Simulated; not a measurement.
input.yaml

```yaml
crystal:
  lattice:
    - [2.8684728581, 0.0, 0.0]
    - [-1.434236429, 2.4841703652, 0.0]
    - [0.0, 0.0, 4.7763286362]
  atoms:
    - { symbol: Pd, position: [0.3333333333, 0.6666666667, 0.25] }
    - { symbol: Pd, position: [0.6666666667, 0.3333333333, 0.75] }
hamiltonian:
  xc: revpbe
  pseudopotentials:
    kind: paw
    paw:
      Pd: "pseudopotentials/Pd.paw"
basis:
  ecutwfc: 420
  fft_grid_basis: typed
kpoints:
  mp_grid: { grid: [21, 21, 11], shift: [0, 0, 0] }
magnetization:
  spin_polarized: false
scf:
  occupations: { method: fermi_dirac, width: 0.1 }
output:
  stress: true
  write_density: true
  write_potential: true
  elf: true
  volumetric_format: npy
```

Terminal output

```
Engine: dft, aarch64-unknown-linux-gnu
Pseudopotentials: kind: paw
Pseudopotential: Pd, paw, valence charge 18, recommended cutoff 420 eV (normal) 
Functional definition: revPBE
  parameter kappa = 1.245
  parameter beta = 0.06672455060314922
  exchange = pbe_x(kappa = kappa, mu = beta*pi^2/3)
  correlation = pbe_c(beta = beta)
Crystal: 2 atoms, lattice volume = 34.035 Å³
Basis set: ecut = 420 eV, 663 PW (Γ)
Bands: 22, of which v1, the nominal top of the filled ones, is band 18 counted from 1 (17 counted from 0)
Symmetry: 24 space group operations
Space group: P63/mmc (ITA 194), of the structure as read, at distance tolerance 3.2e-5 Å
k-points: 288 of 4851
Non-local potential: Pd, projectors of the file, l = 0: 2, l = 1: 2, l = 2: 2, l = 3: 1
PAW form: soft (Blöchl's): semilocal exchange-correlation on the pseudo side does not see the compensation charge
PAW frozen core: Pd, regenerated for the run's functional, and the local potential with it (the file was generated under x = pbe(κ = 0.804, μ = 0.2195149727645171), c = pbe(β = 0.06672455060314922))
PAW one-centre angular grid: Pd, 590 points (default); XC on 64 Gauss nodes
Initial density: superposition of atomic densities (neutral atoms: chi_scale 0, normalization atom), corrected by the library's trained network
Initial wavefunctions: pseudopotential atomic-orbital guess
Functional: x = revpbe(κ = 1.245, μ = 0.2195149727645171), c = pbe(β = 0.06672455060314922)
SCF iter   1: F=—  HF=-13956.628132 eV  |F-HF|=—  |Δ(HF+E_count)|=         —  Δρ=5.37e-3  dr2=7.56e-3  ethr=1.77e-3  ⟨swp⟩=5.0  Hψ=28477  notcnv=0
SCF iter   2: F=—  HF=-13956.627675 eV  |F-HF|=—  |Δ(HF+E_count)|=   4.56e-4  Δρ=2.32e-3  dr2=1.25e-3  ethr=2.10e-5  ⟨swp⟩=1.1  Hψ=8905  notcnv=0
SCF iter   3: F=—  HF=-13956.627945 eV  |F-HF|=—  |Δ(HF+E_count)|=   2.69e-4  Δρ=5.26e-4  dr2=5.47e-5  ethr=3.46e-6  ⟨swp⟩=2.3  Hψ=8281  notcnv=0
SCF iter   4: F=—  HF=-13956.627983 eV  |F-HF|=—  |Δ(HF+E_count)|=   3.78e-5  Δρ=8.40e-5  dr2=1.29e-6  ethr=1.52e-7  ⟨swp⟩=2.0  Hψ=8656  notcnv=0
SCF iter   5: F=—  HF=-13956.627983 eV  |F-HF|=—  |Δ(HF+E_count)|=   7.43e-7  Δρ=2.02e-5  dr2=1.27e-7  ethr=3.58e-9  ⟨swp⟩=2.1  Hψ=8782  notcnv=0
SCF iter   6: F=-13956.627983 eV  HF=-13956.627983 eV  |F-HF|=4.69e-10  |Δ(HF+E_count)|=   2.77e-8  Δρ=5.41e-6  dr2=8.47e-9  ethr=2.78e-10  ⟨swp⟩=7.0  Hψ=33230  notcnv=0
SCF 1 converged in 6 iterations: F = -13956.627983 eV  dr2 = 8.47e-9
SCF converged after 6 iterations
Free energy (F): -13956.627983 eV
Harris-Foulkes:  -13956.627983 eV  (|F-HF|=4.69e-10)
Internal energy: -13956.474521 eV  (E = F + TS)
E sigma→0 (E₀):  -13956.551252 eV
Entropy (-TS):   -0.153462 eV (-76.731 meV/atom)
Fermi energy:    16.396802 eV
--- Per-component energies (eV) ---
  E_band       = -379.441650
  E_kinetic    = 1023.103705
  E_local      = -3898.053312  (includes V_loc(G=0)·N_el)
  E_nonlocal   = 434.183324
  E_hartree    = 1569.767243
  E_xc         = -335.288574
  E_vxc        = -419.844485  (∫ρ·V_xc dr)
  E_paw        = -7511.607039  (= ΣΔE_a)
  E_vpaw       = -658.364895  (= ΣTr[D̂ρ^β])
  E_aug_tail   = 0.000363  (compensation charges beyond the density's cutoff)
  E_ewald      = -5238.423909
  E_core_change = -0.156323  (= ΣΔE_core)
  E_smearing   = -0.153462  (= −TS)
  E_closure    = 0.000000  (closes the sum)
  Σ components = -13956.627983   (vs F -13956.627983, Δ=0.00e0)
--- Stress (GPa, compression-positive) ---
       -9.282502       0.000000       0.000000
        0.000000      -9.282502       0.000000
        0.000000       0.000000      -9.386081
  P = ⅓ Tr σ = -9.3170 GPa (-93.170 kbar)
--- Band table (eV; the first three rows and the last of 288) ---
  k-point 0: bands = ["-67.3272", "-67.3019", "-33.1275", "-32.9648", "-32.9648", "-32.9331", "-32.9331", "-32.8995", "10.2843", "12.0790", "14.0249", "14.1980", "14.1980", "14.4747", "14.4747", "15.0283", "15.0283", "16.1654", "16.1654", "17.5502", "22.3874", "33.1435"]
  k-point 1: bands = ["-67.3267", "-67.3024", "-33.1229", "-32.9642", "-32.9642", "-32.9337", "-32.9337", "-32.9042", "10.3488", "12.0880", "14.0090", "14.1821", "14.1821", "14.4561", "14.4561", "15.0742", "15.0742", "16.1577", "16.1577", "17.2075", "22.8366", "33.0105"]
  k-point 2: bands = ["-67.3252", "-67.3039", "-33.1096", "-32.9623", "-32.9623", "-32.9356", "-32.9356", "-32.9178", "10.5386", "12.1090", "13.9672", "14.1486", "14.1486", "14.4049", "14.4049", "15.1952", "15.1952", "16.1312", "16.1312", "16.4382", "23.9287", "32.7030"]
  k-point 287: bands = ["-67.2917", "-67.2917", "-33.1175", "-33.1175", "-33.0921", "-33.0832", "-32.9566", "-32.9566", "13.1231", "13.1231", "13.4158", "13.5687", "14.1538", "14.1538", "14.8862", "15.0028", "16.2145", "16.2145", "22.7634", "22.7634", "24.0275", "24.7184"]
```

Run time: the revPBE equation of state behind this (2 atoms in its input) took 7.5 s of wall time on 2 threads (processor not recorded). The program was a development build.
